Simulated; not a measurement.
# YbSn3: the cost of one run

Program: an electronic-structure code. Level of theory: DFT LDA, scalar-relativistic, plane waves, PAW. These are calculated values, not measurements.

## (1) The system as given

Symmetry: Pm-3m, No. 221, cubic system. The conventional cell has a = 4.683 Å, b = 4.683 Å, c = 4.683 Å, α = 90.00°, β = 90.00°, γ = 90.00°. Around Yb (site symmetry m-3m) lie 12 Sn at 3.31 Å. Around Sn (site symmetry 4/mmm) lie 4 Yb at 3.31 Å and 8 Sn at 3.31 Å.

As a file:

```cif
data_structure
_symmetry_space_group_name_H-M 'P 1'
_symmetry_Int_Tables_number 1
_cell_length_a 4.6830
_cell_length_b 4.6830
_cell_length_c 4.6830
_cell_angle_alpha 90.000
_cell_angle_beta 90.000
_cell_angle_gamma 90.000
_cell_volume 102.70
loop_
_atom_site_label
_atom_site_type_symbol
_atom_site_fract_x
_atom_site_fract_y
_atom_site_fract_z
_atom_site_occupancy
Yb1 Yb 0.00000 0.00000 0.00000 1
Sn1 Sn 0.00000 0.50000 0.50000 1
Sn2 Sn 0.50000 0.50000 0.00000 1
Sn3 Sn 0.50000 0.00000 0.50000 1
```

At PBE, an earlier run found 1.45 GPa for this cell of 25.675 Å³/atom (6×6×6 mesh), a metal on this mesh.

## (2) At the given cell

Input file input.yaml:

```yaml
crystal:
  lattice:
    - [4.6829987842, 0.0, 0.0]
    - [0.0, 4.6829987842, 0.0]
    - [0.0, 0.0, 4.6829987842]
  atoms:
    - { symbol: Yb, position: [0.0, 0.0, 0.0] }
    - { symbol: Sn, position: [0.0, 0.5, 0.5] }
    - { symbol: Sn, position: [0.5, 0.5, 0.0] }
    - { symbol: Sn, position: [0.5, 0.0, 0.5] }
basis:
  ecutwfc: 420
  ecutrho_ratio: 4
kpoints:
  mp_grid: { grid: [6, 6, 6] }
hamiltonian:
  xc: lda
scf:
  occupations: { method: gaussian, width: 0.05 }
output:
  forces: true
  stress: true
  eigenvalues: true
```

Command:

```sh
> dft run input.yaml --threads 4 --pin off --max-ram 6144MiB --backend cpu --events-out ev --progress --plain --runs-dir out
```

What time and memory should one allow on 4 threads of Arm Neoverse V2, shared host?

About 1.3 s, with a peak of 0.43 GiB.
